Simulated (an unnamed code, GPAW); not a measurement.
## A script for BaO (GLLB-SC)

These are simulated results from GPAW 26.7.0, not measurements. The cell was built from a prototype and was relaxed with r2SCAN in plane waves (unnamed code). Not every such cell is a known phase. All runs are without spin polarisation.

It is hexagonal, P6_3/mmc (No. 194); conventional cell a = 3.811 Å, c = 6.727 Å, 21.15 Å³ an atom. Around Ba lie 6 O at 2.77 Å; around O lie 6 Ba at 2.77 Å.

GLLB-SC is a model potential. Its fundamental gap is the Kohn-Sham gap plus a derivative discontinuity, which the script evaluates at the band edges among the listed k points. Its total energy isn't variational and serves nothing here.

run.py reads:

```python
import json
from ase import Atoms
from gpaw import GPAW, PW, FermiDirac

atoms = Atoms(['Ba', 'Ba', 'O', 'O'],
              cell=[[3.811088, 0.0, 0.0], [-1.905544, 3.300499, -0.0], [0.0, 0.0, 6.727259]],
              scaled_positions=[[0.0, -0.0, -0.0], [0.0, -0.0, 0.5], [0.333333, 0.666667, 0.25], [0.666667, 0.333333, 0.75]],
              pbc=True)
calc = GPAW(mode=PW(400), xc='GLLBSC', kpts={'size': (6, 6, 4), 'gamma': True},
            occupations=FermiDirac(0.02), maxiter=100, legacy_gpaw=True, txt='gpaw.txt')
atoms.calc = calc
res = {'energy': atoms.get_potential_energy(force_consistent=True)}
res['electrons'] = calc.get_number_of_electrons()
res['k'] = calc.get_ibz_k_points().tolist()
res['levels'] = [calc.get_eigenvalues(kpt=i).tolist() for i in range(len(res['k']))]
points = [[0.0, 0.0, 0.0], [0.5, 0.0, 0.0], [0.333333, 0.333333, 0.0], [0.0, 0.0, 0.5], [0.5, 0.0, 0.5], [0.333333, 0.333333, 0.5]]
bands = calc.fixed_density(kpts=points, symmetry='off', nbands=round(res['electrons']) // 2 + 6, convergence={'bands': -2}, txt='bands.txt')
res['points'] = [bands.get_eigenvalues(kpt=i).tolist() for i in range(len(points))]
homo, lumo = bands.get_homo_lumo()
potential = calc.hamiltonian.xc.response.calculate_discontinuity_potential(homo, lumo)
res['discontinuity'] = bands.hamiltonian.xc.response.calculate_discontinuity(potential)
json.dump(res, open('results.json', 'w'))
print('free energy (eV):', round(res['energy'], 5))
```

Command: `python run.py`.

The log gpaw.txt, trimmed of paths, versions and times, then the last line on the terminal. An iter line gives the energy in eV and the logarithms of the changes of orbitals (plane waves alone) and density (c: converged):

```
___ ___ ___ _ _ _
 |   |   |_  | | | |

 | | | | | . | | | |

 |__ |  _|___|_____|  26.7.0
 |___|_|

Input parameters:
  kpts: {gamma: True,
         size: (6, 6, 4)}
  maxiter: 100
  mode: {ecut: 400.0,
         name: pw}
  occupations: {fixmagmom: False,
                name: fermi-dirac,
                width: 0.02}
  xc: GLLBSC

System changes: positions, numbers, cell, pbc, initial_charges, initial_magmoms

Initialize ...

species:
  Ba:
    name:    Barium
    Z:       56.0
    valence: 10
    core:    46
    charge:  0.0  # [|e|]
    compensation charges:
      type: gauss
      rc: 0.37  # [Å]
      lmax: 2
    cutoffs:
      filter: 2.06  # [Å]
      core: 2.33  # [Å]
    projectors
    | kind |    occ | energy [eV] | rcut [Å] |

    |------|--------|-------------|----------|

    |   5s |  2.000 |     -33.195 |    1.164 |

    |   6s |  2.000 |      -4.543 |    1.164 |

    |   5p |  6.000 |     -18.426 |    1.164 |

    |    p |        |       0.000 |    1.164 |

    |    d |        |       0.000 |    1.164 |

    |    d |        |      27.211 |    1.164 |

    Using partial waves for Ba as LCAO basis

  O:
    name:    Oxygen
    Z:       8.0
    valence: 6
    core:    2
    charge:  0.0  # [|e|]
    compensation charges:
      type: gauss
      rc: 0.21  # [Å]
      lmax: 2
    cutoffs:
      filter: 1.17  # [Å]
      core: 0.83  # [Å]
    projectors
    | kind |    occ | energy [eV] | rcut [Å] |

    |------|--------|-------------|----------|

    |   2s |  2.000 |     -28.986 |    0.688 |

    |   2p |  4.000 |     -13.358 |    0.598 |

    |    s |        |      -1.774 |    0.688 |

    |    p |        |      13.853 |    0.598 |

    |    d |        |       0.000 |    0.619 |

    Using partial waves for O as LCAO basis

Reference energy: -446448.688171  # eV

Spin-paired calculation

Convergence criteria:
 Maximum [total energy] change in last 3 cyles: 0.0005 eV / valence electron
 Maximum integral of absolute [dens]ity change: 0.0001 electrons / valence electron
 Maximum integral of absolute [eigenst]ate change: 4e-08 eV^2 / valence electron
 Maximum number of scf [iter]ations: 100
 (Square brackets indicate name in SCF output, whereas a 'c' in
 the SCF output indicates the quantity has converged.)

Symmetries present (total): 2

  ( 1  0  0)  (-1  0  0)
  ( 0  1  0)  ( 0 -1  0)
  ( 0  0  1)  ( 0  0 -1)

144 k-points: 6 x 6 x 4 Monkhorst-Pack grid + [1/12,1/12,1/8]
76 k-points in the irreducible part of the Brillouin zone
       k-points in crystal coordinates                weights
   0:     0.00000000    0.00000000    0.00000000          1/144
   1:     0.00000000    0.00000000    0.25000000          2/144
   2:     0.00000000    0.00000000    0.50000000          1/144
   3:     0.00000000    0.16666667   -0.25000000          2/144
   4:     0.00000000    0.16666667    0.00000000          2/144
   5:     0.00000000    0.16666667    0.25000000          2/144
   6:     0.00000000    0.16666667    0.50000000          2/144
   7:     0.00000000    0.33333333   -0.25000000          2/144
   8:     0.00000000    0.33333333    0.00000000          2/144
   9:     0.00000000    0.33333333    0.25000000          2/144
          ...
  75:     0.50000000    0.50000000    0.50000000          1/144

Wave functions: Plane wave expansion
  Cutoff energy: 400.000 eV
  Number of coefficients (min, max): 1524, 1569
  Pulay-stress correction: 0.000000 eV/Ang^3 (de/decut=0.000000)
  Using FFTW library
  ScaLapack parameters: grid=1x1, blocksize=None
  Wavefunction extrapolation:
    Improved wavefunction reuse through dual PAW basis

Occupation numbers: Fermi-Dirac:
  width: 0.0200  # eV

Eigensolver
   Davidson(niter=2)

Densities:
  Coarse grid: 18*18*32 grid
  Fine grid: 36*36*64 grid
  Total Charge: 0.000000

Density mixing:
  Method: separate
  Backend: msr1
  Linear mixing parameter: 0.05
  old densities: 10
  Width of damping distribution: 1.1
  Damping of long wavelength oscillations: 20

Hamiltonian:
  XC and Coulomb potentials evaluated on a 36*36*64 grid
  Using the GLLBSC Exchange-Correlation functional
  External potential:
    NoExternalPotential

XC parameters: GLLBSC functional being used consists of
  -----------------------------------------------------------------------
  | Weight | Module     | Description                                   |

  -----------------------------------------------------------------------
  |  1.000 | SCREENING  | GGA_X_PBE_SOL with 2 nearest neighbor stencil |

  |  1.000 | RESPONSE   | eps=0.0500 eV                                 |

  |  1.000 | XC         | GGA_C_PBE_SOL with 2 nearest neighbor stencil |

  -----------------------------------------------------------------------

Total number of cores used: 1

Number of atoms: 4
Number of atomic orbitals: 18
Number of bands in calculation: 18
Number of valence electrons: 32
Bands to converge: occupied

... initialized

Initializing position-dependent things.

Density initialized from atomic densities
Creating initial wave functions:
  18 bands from LCAO basis set
Positions:
   0 Ba     0.000000    0.000000    0.000000    ( 0.0000,  0.0000,  0.0000)
   1 Ba     0.000000    0.000000    3.363630    ( 0.0000,  0.0000,  0.0000)
   2 O     -0.000002    2.200334    1.681815    ( 0.0000,  0.0000,  0.0000)
   3 O      1.905546    1.100165    5.045444    ( 0.0000,  0.0000,  0.0000)

Unit cell:
           periodic     x           y           z      points  spacing
  1. axis:    yes    3.811088    0.000000    0.000000    18     0.1834
  2. axis:    yes   -1.905544    3.300499   -0.000000    18     0.1834
  3. axis:    yes    0.000000    0.000000    6.727259    32     0.2102

  Lengths:   3.811088   3.811088   6.727259
  Angles:   90.000000  90.000000 120.000000

Effective grid spacing dv^(1/3) = 0.2013

iter:   1   -32.428764
iter:   2   -27.186537   -0.75  -0.83
iter:   3   -21.283274   -0.61  -0.89
iter:   4   -20.628833   -0.92  -1.19
iter:   5   -21.424040   -1.32  -1.32
iter:   6   -20.080932   -1.41  -1.54
iter:   7   -20.026196   -2.08  -2.22
iter:   8   -20.285363   -2.84  -2.14
iter:   9   -20.200902   -3.64  -2.61
iter:  10   -20.188483   -4.06  -3.22
iter:  11   -20.207190   -5.19  -3.06
iter:  12   -20.212817   -5.57  -3.57
iter:  13   -20.213065c  -6.23  -4.57c
iter:  14   -20.212100c  -7.35  -4.49c
iter:  15   -20.211187c  -7.38  -4.34c
iter:  16   -20.211081c  -7.81c -4.76c

Converged after 16 iterations.

Energy contributions relative to reference atoms: (reference = -446448.688171)

Kinetic:         +4.077016
Potential:       +9.497811
External:        +0.000000
XC:             -32.826267
Entropy (-ST):   +0.000000
Local:           -0.959641
SIC:             +0.000000
--------------------------
Free energy:    -20.211081
Extrapolated:   -20.211081

GLLBSC response reference energy: 5.33431 eV (from HOMO)

Showing only first 2 kpts
 Kpt  Band  Eigenvalues  Occupancy
  0    14      4.90914    2.00000
  0    15      4.94320    2.00000
  0    16      9.10089    0.00000
  0    17     12.48012    0.00000

  1    14      4.77486    2.00000
  1    15      4.77500    2.00000
  1    16      9.57536    0.00000
  1    17     11.88305    0.00000

Fermi level: 7.79806

Gap: 3.759 eV
Transition (v -> c):
  (s=0, k=55, n=15, [0.33, 0.33, 0.00]) -> (s=0, k=62, n=16, [0.50, 0.00, 0.00])
Direct/indirect transitions are different
Direct gap: 3.830 eV
Transition at: (s=0, k=62, n=15, [0.50, 0.00, 0.00])

free energy (eV): -20.21108
```

The gap in the log is over the mesh alone; results.json adds the listed points. GLLB-SC gives a gap of 5.12 eV (3.759 eV Kohn-Sham over the listed points plus 1.358 eV discontinuity). On the same cell, plane-wave PBE (unnamed code, 12×12×4 k points and the special points) gives a gap of 2.32 eV and r2SCAN a gap of 2.73 eV; on shared hosts these took about 7.6 and 20 core-seconds on the 4-atom cell. Spin-orbit coupling, left out in all these runs, can cut or reorder the gap by tenths of an eV, up to about 1 eV with Pb or Bi.

Spin-orbit coupling is left out.
